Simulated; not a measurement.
# Structure search for InGa3P2

Level of theory: DFT PBE, scalar-relativistic, plane waves, PAW. All cells share a 420 eV cutoff and Γ-centred k meshes spaced at most about 0.3 Å⁻¹ (about 0.25 or finer for metals, 2π included). No spin polarisation.

Energies over the elements count from the elements' standard structures at the same level, with no fitted energy shifts. The references include black phosphorus.

Temperature and zero-point effects are left out. Only the structures computed here compete, so a lower one can exist. For metals, differences of a few meV/atom aren't resolved. The reference form of P is held partly by dispersion forces, which this level lacks.

Invented guesses were relaxed alike, and ends that match in structure were merged. ΔE counts from the first row. Coordination counts P atoms around Ga and In (those within 1.25 times the shortest such distance or 1.15 times the sum of covalent radii, 1.27 where that leaves under three; a plus sign parts nearer from farther groups; the shortest distance is added where it exceeds 1.18 times the sum of covalent radii; a slash parts the counts of unlike sites). The ends were matched against large subsets of the Crystallography Open Database and the Materials Project, so a missing match doesn't prove that a structure is unreported.

```
#            reached from  type and space group  atoms  Å³/atom                          coordination  ΔE (meV/atom)  gap on mesh (eV)  in databases
1             random cell         Fmmm (No. 69)      6     20.9    In 4 from 3.0 Å, Ga 4/4 from 3.0 Å              0              0.00      no match
2  LaGa2Rh3 type (P6/mmm)      P6/mmm (No. 191)      6     21.0                 In 6 from 3.7 Å, Ga 4              4              0.00      no match
3    Li3LaP2 type (P-3m1)       P-3m1 (No. 164)      6     20.1    In 6 from 3.2 Å, Ga 4/6 from 3.1 Å             10              0.00      no match
4             random cell         P4mm (No. 99)      6     23.1  In 4 from 3.5 Å, Ga 4/4+4 from 3.4 Å             85              0.00      no match
5             random cell      P6/mmm (No. 191)      6     33.4               In 2, Ga 2/6 from 3.6 Å            531              0.00      no match
```

The first two are tied within the noise. The first: Space group Fmmm (No. 69), orthorhombic, a = 7.209 Å, b = 7.314 Å, c = 9.534 Å. In has 4 P at 2.99 Å, 4 Ga at 3.00 Å and 4 Ga at 3.60–3.66 Å; Ga on a site of symmetry 2/m has 4 P at 2.57 Å, 2 Ga at 3.00 Å and 2 In at 3.00 Å; around Ga on a site of symmetry mmm lie 4 P at 2.99 Å, 4 Ga at 3.00 Å and 4 In at 3.60–3.66 Å; around P lie 4 Ga at 2.57 Å, 2 Ga at 2.99 Å and 2 In at 2.99 Å. Its energy over the elements is +0.11 eV/atom. It can't be a ground state, since the elements alone are lower. An observed structure of this formula, if there is one, may be missing.

```cif
data_structure
_symmetry_space_group_name_H-M 'P 1'
_symmetry_Int_Tables_number 1
_cell_length_a 6.0080
_cell_length_b 5.9763
_cell_length_c 5.1346
_cell_angle_alpha 64.951
_cell_angle_beta 64.312
_cell_angle_gamma 50.738
_cell_volume 125.66
loop_
_atom_site_label
_atom_site_type_symbol
_atom_site_fract_x
_atom_site_fract_y
_atom_site_fract_z
_atom_site_occupancy
In1 In 0.50000 0.50000 0.50000 1
Ga1 Ga 0.00000 0.50000 0.50000 1
Ga2 Ga 0.50000 0.00000 0.00000 1
Ga3 Ga 0.00000 0.00000 0.00000 1
P1 P 0.00000 0.50000 0.00000 1
P2 P 0.50000 0.00000 0.50000 1
```

The second: Space group P6/mmm (No. 191), hexagonal, a = 6.373 Å, c = 3.591 Å. Around In lie 2 In at 3.59 Å, 12 Ga at 3.66 Å and 6 P at 3.68 Å; Ga has 4 P at 2.57 Å, 4 Ga at 3.19 Å, 2 Ga at 3.59 Å and 4 In at 3.66 Å; P is surrounded by 6 Ga at 2.57 Å, 5 P at 3.59–3.68 Å and 3 In at 3.68 Å. Counting P atoms around Ga and In, the first has In 4 from 3.0 Å, Ga 4/4 from 3.0 Å and the second has In 6 from 3.7 Å, Ga 4. Cells relaxed within their symmetry can be saddle points.
